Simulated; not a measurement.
AlBSb2, ordered on the zincblende lattice (Pmn2_1) with 8 atoms a cell: a relaxation of cell and atoms in a plane-wave code (r2SCAN). The starting cell comes from a relaxation with PBE.

```yaml
crystal:
  lattice:
    - [4.0200914405, 0.0, 0.0]
    - [0.0, 8.2299353867, 0.0]
    - [0.0, 0.0, 5.7332034976]
  atoms:
    - { symbol: B, position: [0.0, 0.6033871416, 0.0059204077] }
    - { symbol: Sb, position: [0.5, 0.6011837324, 0.7824256909] }
    - { symbol: B, position: [0.5, 0.3966128584, 0.5059204077] }
    - { symbol: Sb, position: [0.0, 0.3988162676, 0.2824256909] }
    - { symbol: Al, position: [0.0, 0.1356899733, 0.0019222393] }
    - { symbol: Sb, position: [0.5, 0.1553474801, 0.7097316621] }
    - { symbol: Al, position: [0.5, 0.8643100267, 0.5019222393] }
    - { symbol: Sb, position: [0.0, 0.8446525199, 0.2097316621] }
kpoints:
  mp_grid: { grid: [6, 4, 4] }
hamiltonian:
  xc: r2scan
scf:
  occupations: { method: fermi_dirac, width: 0.02 }
relax:
  f_tol: 0.005
  cell: {}
```

The trajectory has 5 recorded frames, each with positions in Å and forces in eV/Å. The last, and any step after a large change of cell, is solved on a basis re-selected at its cell; pressure is positive in compression.

Step 1: energy 0.0 meV/atom from step 1, largest force component 0.086 eV/Å, pressure -1.12 GPa
```xyz
8
Lattice="4.0201 0.0000 0.0000 0.0000 8.2299 0.0000 0.0000 0.0000 5.7332" Properties=species:S:1:pos:R:3:forces:R:3 pbc="T T T"
B     0.0000    4.9658    0.0339    0.0000   -0.0045    0.0378
Sb    2.0100    4.9477    4.4858    0.0000    0.0417   -0.0687
B     2.0100    3.2641    2.9005    0.0000    0.0045    0.0378
Sb    0.0000    3.2822    1.6192    0.0000   -0.0417   -0.0687
Al    0.0000    1.1167    0.0110    0.0000    0.0054   -0.0548
Sb    2.0100    1.2785    4.0690    0.0000   -0.0672    0.0856
Al    2.0100    7.1132    2.8776    0.0000   -0.0054   -0.0548
Sb    0.0000    6.9514    1.2024    0.0000    0.0672    0.0856
```

Step 2: energy -0.3 meV/atom from step 1, largest force component 0.122 eV/Å, pressure +0.92 GPa
```xyz
8
Lattice="3.9862 0.0000 0.0000 0.0000 8.1488 0.0000 0.0000 0.0000 5.6852" Properties=species:S:1:pos:R:3:forces:R:3 pbc="T T T"
B     0.0000    4.9245    0.0367    0.0000    0.0053   -0.0432
Sb    1.9931    4.9165    4.4365    0.0000   -0.1200    0.0989
B     1.9931    3.2243    2.8793    0.0000   -0.0053   -0.0432
Sb    0.0000    3.2322    1.5939    0.0000    0.1200    0.0989
Al    0.0000    1.1010    0.0074    0.0000   -0.0140    0.0244
Sb    1.9931    1.2489    4.0473    0.0000    0.1224   -0.0801
Al    1.9931    7.0478    2.8500    0.0000    0.0140    0.0244
Sb    0.0000    6.8999    1.2046    0.0000   -0.1224   -0.0801
```

Step 3: energy -1.5 meV/atom from step 1, largest force component 0.032 eV/Å, pressure +0.02 GPa
```xyz
8
Lattice="4.0039 0.0000 0.0000 0.0000 8.1781 0.0000 0.0000 0.0000 5.7039" Properties=species:S:1:pos:R:3:forces:R:3 pbc="T T T"
B     0.0000    4.9376    0.0315    0.0000   -0.0060    0.0218
Sb    2.0019    4.9192    4.4587    0.0000    0.0320   -0.0169
B     2.0019    3.2405    2.8834    0.0000    0.0060    0.0218
Sb    0.0000    3.2589    1.6068    0.0000   -0.0320   -0.0169
Al    0.0000    1.1081    0.0100    0.0000    0.0013    0.0064
Sb    2.0019    1.2656    4.0556    0.0000   -0.0161   -0.0113
Al    2.0019    7.0700    2.8619    0.0000   -0.0013    0.0064
Sb    0.0000    6.9125    1.2037    0.0000    0.0161   -0.0113
```

Step 4: energy -1.5 meV/atom from step 1, largest force component 0.004 eV/Å, pressure +0.01 GPa
```xyz
8
Lattice="4.0000 0.0000 0.0000 0.0000 8.1856 0.0000 0.0000 0.0000 5.7048" Properties=species:S:1:pos:R:3:forces:R:3 pbc="T T T"
B     0.0000    4.9416    0.0346    0.0000    0.0015   -0.0028
Sb    2.0000    4.9266    4.4588    0.0000    0.0039    0.0013
B     2.0000    3.2440    2.8870    0.0000   -0.0015   -0.0028
Sb    0.0000    3.2590    1.6065    0.0000   -0.0039    0.0013
Al    0.0000    1.1087    0.0095    0.0000   -0.0015   -0.0004
Sb    2.0000    1.2656    4.0542    0.0000   -0.0019    0.0019
Al    2.0000    7.0769    2.8619    0.0000    0.0015   -0.0004
Sb    0.0000    6.9200    1.2018    0.0000    0.0019    0.0019
```

Step 5: energy -1.5 meV/atom from step 1, largest force component 0.004 eV/Å, pressure +0.01 GPa
```xyz
8
Lattice="4.0000 0.0000 0.0000 0.0000 8.1856 0.0000 0.0000 0.0000 5.7048" Properties=species:S:1:pos:R:3:forces:R:3 pbc="T T T"
B     0.0000    4.9416    0.0346    0.0000    0.0015   -0.0028
Sb    2.0000    4.9266    4.4588    0.0000    0.0040    0.0013
B     2.0000    3.2440    2.8870    0.0000   -0.0015   -0.0028
Sb    0.0000    3.2590    1.6065    0.0000   -0.0040    0.0013
Al    0.0000    1.1087    0.0095    0.0000   -0.0015   -0.0004
Sb    2.0000    1.2656    4.0542    0.0000   -0.0019    0.0019
Al    2.0000    7.0769    2.8619    0.0000    0.0015   -0.0004
Sb    0.0000    6.9200    1.2018    0.0000    0.0019    0.0019
```

The walk took 4 steps and changed the volume by -1.5 %. The last SCF, on a fresh basis, lies 1.5 meV an atom below the first. Final cell: the symmetry is Pmn2_1 (No. 31, orthorhombic); conventional cell a = 4.000 Å, b = 8.186 Å, c = 5.705 Å, 23.35 Å³ an atom. Around B lie 4 Sb at 2.30–2.37 Å; around Sb lie 3 B at 2.30–2.37 Å and 1 Al at 2.68 Å; around Al lie 4 Sb at 2.60–2.68 Å; around Sb lie 1 B at 2.30 Å and 3 Al at 2.60–2.66 Å.

Run as `dft run input.yaml --threads 4 --pin off --max-ram 6451MiB --backend cpu --events-out ev --progress --plain --runs-dir out`.

Problem. It ran on 4 threads of Arm Neoverse V1, with other jobs on the host, load about 0.7 per core. About how long did it take, and what peak of host memory did it reach?

Solution. About 60 s, with a peak of 0.93 GiB.

Spin-unpolarised throughout. Whether this structure exists isn't addressed.
